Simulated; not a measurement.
input.yaml

```yaml
crystal:
  lattice:
    - [2.5576175742, 0.0, 0.0]
    - [0.0, 2.5576175742, 0.0]
    - [0.0, 0.0, 2.5576175742]
  atoms:
    - { symbol: Os, position: [0.0, 0.0, 0.0] }
hamiltonian:
  xc: pbe
  pseudopotentials:
    kind: paw
    paw:
      Os: "pseudopotentials/Os.paw"
basis:
  ecutwfc: 420
  fft_grid_basis: typed
kpoints:
  mp_grid: { grid: [20, 20, 20], shift: [0, 0, 0] }
magnetization:
  spin_polarized: false
scf:
  occupations: { method: fermi_dirac, width: 0.1 }
```

Terminal output

```
Engine: dft, x86_64-unknown-linux-gnu
Pseudopotentials: kind: paw
Pseudopotential: Os, paw, valence charge 16, recommended cutoff 420 eV (normal) 
Functional definition: PBE
  parameter kappa = 0.804
  parameter beta = 0.06672455060314922
  exchange = pbe_x(kappa = kappa, mu = beta*pi^2/3)
  correlation = pbe_c(beta = beta)
Crystal: 1 atoms, lattice volume = 16.730 Å³
Basis set: ecut = 420 eV, 341 PW (Γ)
Bands: 12, of which v1, the nominal top of the filled ones, is band 8 counted from 1 (7 counted from 0)
Symmetry: 48 space group operations
Space group: Pm-3m (ITA 221), of the structure as read, at distance tolerance 2.6e-5 Å
k-points: 286 of 8000
Non-local potential: Os, projectors of the file, l = 0: 3, l = 1: 2, l = 2: 2, l = 3: 1
PAW form: soft (Blöchl's): semilocal exchange-correlation on the pseudo side does not see the compensation charge
PAW one-centre angular grid: Os, 590 points (default); XC on 64 Gauss nodes
Initial density: superposition of atomic densities (neutral atoms: chi_scale 0, normalization atom), corrected by the library's trained network
Initial wavefunctions: pseudopotential atomic-orbital guess
Functional: x = pbe(κ = 0.804, μ = 0.2195149727645171), c = pbe(β = 0.06672455060314922)
SCF iter   1: F=—  HF=-11383.028839 eV  |F-HF|=—  |Δ(HF+E_count)|=         —  Δρ=3.55e-3  dr2=1.06e-3  ethr=1.77e-3  ⟨swp⟩=5.0  Hψ=17575  notcnv=0
SCF iter   2: F=—  HF=-11383.029342 eV  |F-HF|=—  |Δ(HF+E_count)|=   5.02e-4  Δρ=2.06e-3  dr2=3.34e-4  ethr=6.61e-6  ⟨swp⟩=1.9  Hψ=6559  notcnv=0
SCF iter   3: F=—  HF=-11383.029814 eV  |F-HF|=—  |Δ(HF+E_count)|=   4.72e-4  Δρ=2.54e-4  dr2=7.96e-6  ethr=2.09e-6  ⟨swp⟩=2.3  Hψ=4325  notcnv=0
SCF iter   4: F=—  HF=-11383.029810 eV  |F-HF|=—  |Δ(HF+E_count)|=   4.16e-6  Δρ=3.98e-5  dr2=1.45e-7  ethr=4.98e-8  ⟨swp⟩=2.2  Hψ=4913  notcnv=0
iter 5 did not close the SCF: its close was put off for the readings that it lacked (scf_convergence_deferred on its scf_iter line)
SCF iter   5: F=-11383.029810 eV  HF=-11383.029810 eV  |F-HF|=2.91e-9  |Δ(HF+E_count)|=   7.43e-8  Δρ=5.14e-6  dr2=1.22e-9  ethr=9.09e-10  ⟨swp⟩=2.4  Hψ=5441  notcnv=0
SCF iter   6: F=-11383.029810 eV  HF=-11383.029810 eV  |F-HF|=2.00e-11  |Δ(HF+E_count)|=   3.04e-9  Δρ=5.91e-7  dr2=2.91e-11  ethr=7.61e-12  ⟨swp⟩=1.0  Hψ=10120  notcnv=0
SCF 1 converged in 6 iterations: F = -11383.029810 eV  dr2 = 2.91e-11
SCF converged after 6 iterations
Free energy (F): -11383.029810 eV
Harris-Foulkes:  -11383.029810 eV  (|F-HF|=2.00e-11)
Internal energy: -11382.980523 eV  (E = F + TS)
E sigma→0 (E₀):  -11383.005166 eV
Entropy (-TS):   -0.049287 eV (-49.287 meV/atom)
Fermi energy:    21.038916 eV
--- Per-component energies (eV) ---
  E_band       = -137.784558
  E_kinetic    = 562.050589
  E_local      = -1036.963754  (includes V_loc(G=0)·N_el)
  E_nonlocal   = -1.016752
  E_hartree    = 415.207086
  E_xc         = -265.521181
  E_vxc        = -282.433663  (∫ρ·V_xc dr)
  E_paw        = -9012.029672  (= ΣΔE_a)
  E_vpaw       = -209.835185  (= ΣTr[D̂ρ^β])
  E_aug_tail   = -0.000072  (compensation charges beyond the density's cutoff)
  E_ewald      = -2044.706767
  E_smearing   = -0.049287  (= −TS)
  E_closure    = 0.000000  (closes the sum)
  Σ components = -11383.029810   (vs F -11383.029810, Δ=0.00e0)
```

Launched by

```sh
dft run input.yaml --threads 1 --pin off --max-ram 3584MiB --backend cpu --events-out ev --progress --plain --runs-dir out
```

On 1 thread of Intel(R) Xeon(R) Platinum 8259CL CPU @ 2.50GHz (Skylake/Cascade Lake) (shared host) this took about 4.5 s of wall time and 4 s of CPU time.
